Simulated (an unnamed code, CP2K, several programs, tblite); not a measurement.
Energy against volume for LiTlTe2 as one 4-atom ordering (R3m) on the zincblende lattice, at fixed shape and fractional coordinates, computed by several methods (PBE and r2SCAN, where shown, with plane waves in the unnamed code); the cell shown is that of r2SCAN. With free coordinates or axes held, a curve is too stiff, and on another method's shape its minimum isn't the method's own volume. The symmetry is R3m (No. 160, trigonal); conventional cell a = 4.611 Å, c = 22.272 Å, 34.17 Å³ an atom. Li has 4 Te at 2.70–2.89 Å; Tl has 4 Te at 2.76–2.97 Å; Te has 3 Li at 2.70 Å and 1 Tl at 2.76 Å; Te has 1 Li at 2.89 Å and 3 Tl at 2.97 Å. No spin polarisation and no zero-point or thermal motion; the cell was built from a prototype and may be hypothetical. Energies count from each curve's lowest point; fits are third-order Birch-Murnaghan.

```yaml
crystal:
  lattice:
    - [2.30543, 1.33104, 7.42386]
    - [-2.30543, 1.33104, 7.42386]
    - [0.00000, -2.66208, 7.42386]
  atoms:
    - { symbol: Li, position: [0.01230, 0.01230, 0.01230] }
    - { symbol: Tl, position: [0.48959, 0.48959, 0.48959] }
    - { symbol: Te, position: [0.36578, 0.36578, 0.36578] }
    - { symbol: Te, position: [0.88232, 0.88232, 0.88232] }
```

light PBE (260 eV, its own mesh), on the shape of the cell shown:

| V (Å³/atom) | E (meV/atom) |
| --- | --- |
| 31.438 | 119.38 |
| 32.805 | 83.34 |
| 34.171 | 63.67 |
| 35.538 | 11.27 |
| 36.905 | 8.48 |
| 38.272 | 0.00 |

The lowest point is an end point, so the minimum isn't bracketed.

PBE, on the shape of its own relaxed cell:
```
V (Å³/atom)  E (meV/atom)
     32.845         11.39
     33.893          2.64
     34.942          0.00
     35.990          2.48
     37.038          9.23
```
V₀ = 34.93 Å³ an atom and B₀ = 26 GPa.

Q: GFN1-xTB (tblite), on the shape of the cell shown, as a cluster of 108 atoms at the zone centre, gives
```tsv
V (Å³/atom)	E (meV/atom)
30.071	82.40
32.121	17.17
34.171	0.00
36.222	15.25
38.272	53.46
```
What equilibrium volume and bulk modulus follow?

A: V₀ = 34.10 Å³ an atom and B₀ = 43 GPa.

PBE/DZVP (CP2K), on the shape of the cell shown:
```tsv
V (Å³/atom)	E (meV/atom)
30.071	99.47
32.121	35.02
34.171	5.21
36.222	0.00
38.272	12.23
```
V₀ = 35.71 Å³ an atom and B₀ = 26 GPa.

r2SCAN, on the shape of its own relaxed cell:

| V (Å³/atom) | E (meV/atom) |
| --- | --- |
| 32.121 | 12.86 |
| 33.146 | 3.03 |
| 34.171 | 0.00 |
| 35.197 | 2.69 |
| 36.222 | 10.17 |

V₀ = 34.17 Å³ an atom and B₀ = 30 GPa.

Wall time of the runs, where recorded: PBE single point in the unnamed code (11 runs, 4 atoms), 0.61 to 6.3 s each on 2 threads; r2SCAN single point in the unnamed code (5 runs, 4 atoms), 11 to 14 s each on 2 threads. They ran on Arm Neoverse V2. Each time covers all that its run computed. The hosts were shared, so the times are rough. The unnamed code was a development build.
